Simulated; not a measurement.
Level of theory: DFT PBE, scalar-relativistic, plane waves, PAW. Settings: cutoff 420 eV, Γ-centred meshes spaced at most about 0.3 Å⁻¹, and about 0.25 Å⁻¹ or finer for metals (2π included), Gaussian smearing. No spin polarisation.

All energies are static (0 K, no zero-point motion).

Two forms of PC5 were relaxed alike.

1. Space group F-43m (No. 216), cubic, a = 6.114 Å. P has 12 C at 2.50 Å and 4 C at 2.65 Å; around C on a site of symmetry 3m lie 3 C at 1.58 Å, 3 P at 2.50 Å, 3 C at 2.62 Å and 3 C at 2.74 Å; around C on a site of symmetry -43m lie 12 C at 2.62 Å and 4 P at 2.65 Å (long against covalent radii, as for large ions).

2. Space group F-43m (No. 216), cubic, a = 6.063 Å. P has 16 C at 2.60–2.63 Å (long against covalent radii, as for large ions); C on a site of symmetry -43m is surrounded by 12 C at 2.48 Å and 4 P at 2.63 Å (long against covalent radii, as for large ions); C on a site of symmetry 3m has 3 C at 1.57 Å, 3 C at 2.48 Å and 3 P at 2.60 Å.

Task: Which placement of the atoms is lower in energy, and by how much?

Result: Cell 2 is lower, by 79 meV/atom. The two share one framework of sites and differ in which element sits where. Cell 1 has space group F-43m (No. 216), 9.5 Å³/atom and no gap on its mesh; cell 2 has space group F-43m (No. 216), 9.3 Å³/atom and no gap. Counting C atoms around P (those within 1.25 times the shortest such distance or 1.15 times the sum of covalent radii, 1.27 where that leaves under three; the shortest distance is added where it exceeds 1.18 times the sum of covalent radii), cell 1 has P 16 from 2.5 Å and cell 2 has P 16 from 2.6 Å. Cell 1 and cell 2 both hold C–C units of three or more atoms. Even the lower one lies +3.42 eV/atom against the reference forms of the elements (uncorrected), so neither is stable at this level. Both come from invented guesses. The lowest form computed isn't among them: it has space group P-31m (No. 162), 11.7 Å³/atom and lies 3.08 eV/atom below the best shown.

In F-43m at 9.5 Å³/atom, F-43m at 9.3 Å³/atom an odd number of electrons in the primitive cell allows no gap without spin; a larger cell or a magnetic state could open one.
